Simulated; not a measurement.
**Structure search for NdGa₂**

All numbers below come from an electronic-structure code, DFT PBE, scalar-relativistic, plane waves, PAW, and for the lanthanide a 4f-in-core norm-conserving potential. All cells share a 660 eV cutoff and Γ-centred k meshes spaced at most about 0.3 Å⁻¹ (about 0.25 or finer for metals, 2π included). No spin polarisation.

The zero of energy is the elements' standard structures at the same level; no fitted shifts are applied.

All energies are static (0 K, no zero-point motion). The comparison covers the computed candidates alone.

Invented guesses and database cells were relaxed alike, and ends that match in structure were merged. ΔE counts from the first row. Coordination counts all near atoms (those within 1.25 times the shortest distance at each site; a plus sign parts nearer from farther groups; a slash parts the counts of unlike sites). The ends were matched against large subsets of the Crystallography Open Database and the Materials Project, so a missing match doesn't prove that a structure is unreported.

```csv
#,reached from,type and space group,atoms,Å³/atom,coordination,ΔE (meV/atom),gap on mesh (eV),in databases
1,a cell as deposited in COD,"AlB2, P6/mmm (No. 191)",3,22.6,"Nd 12, Ga 3",0,0.00,COD
2,HfMo2 type (Fd-3m),"cubic Laves (C15), Fd-3m (No. 227)",6,21.0,"Nd 16, Ga 6+6",122,0.00,no match
3,CeSe2 type (P4/nmm),"Cu2Sb, P4/nmm (No. 129)",6,22.7,"Nd 9, Ga 4+5/4+8",148,0.00,no match
```

The lowest: Space group P6/mmm (No. 191), hexagonal, a = 4.278 Å, c = 4.274 Å. Nd has 12 Ga at 3.27 Å and 8 Nd at 4.27–4.28 Å; Ga has 3 Ga at 2.47 Å and 6 Nd at 3.27 Å. Its energy over the elements is −0.70 eV/atom. It is a structure that the Crystallography Open Database (COD) lists.

```
Nd Ga
1.0
     4.27824    0.00000    0.00000
    -2.13912    3.70506    0.00000
     0.00000    0.00000    4.27424
Nd Ga
1 2
Direct
  0.00000 0.00000 0.00000
  0.33333 0.66667 0.50000
  0.66667 0.33333 0.50000
```

The second: Space group Fd-3m (No. 227), cubic, a = 7.961 Å. Nd has 12 Ga at 3.30 Å and 4 Nd at 3.45 Å; Ga has 6 Ga at 2.81 Å and 6 Nd at 3.30 Å. Counting all near atoms, the first has Nd 12, Ga 3 and the second has Nd 16, Ga 6+6. Cells relaxed within their symmetry can be saddle points. Some structure types and database cells were kept out of the candidates from the start, so a known form may be missing.

The lanthanide is trivalent by construction, without f bands, f moments or other valences. The reference runs of the other elements, and any phases without the lanthanide, used 420 eV, which shifts energies against them by under 10 meV/atom. The lanthanide's reference is the lowest of its hcp, dhcp and fcc cells.
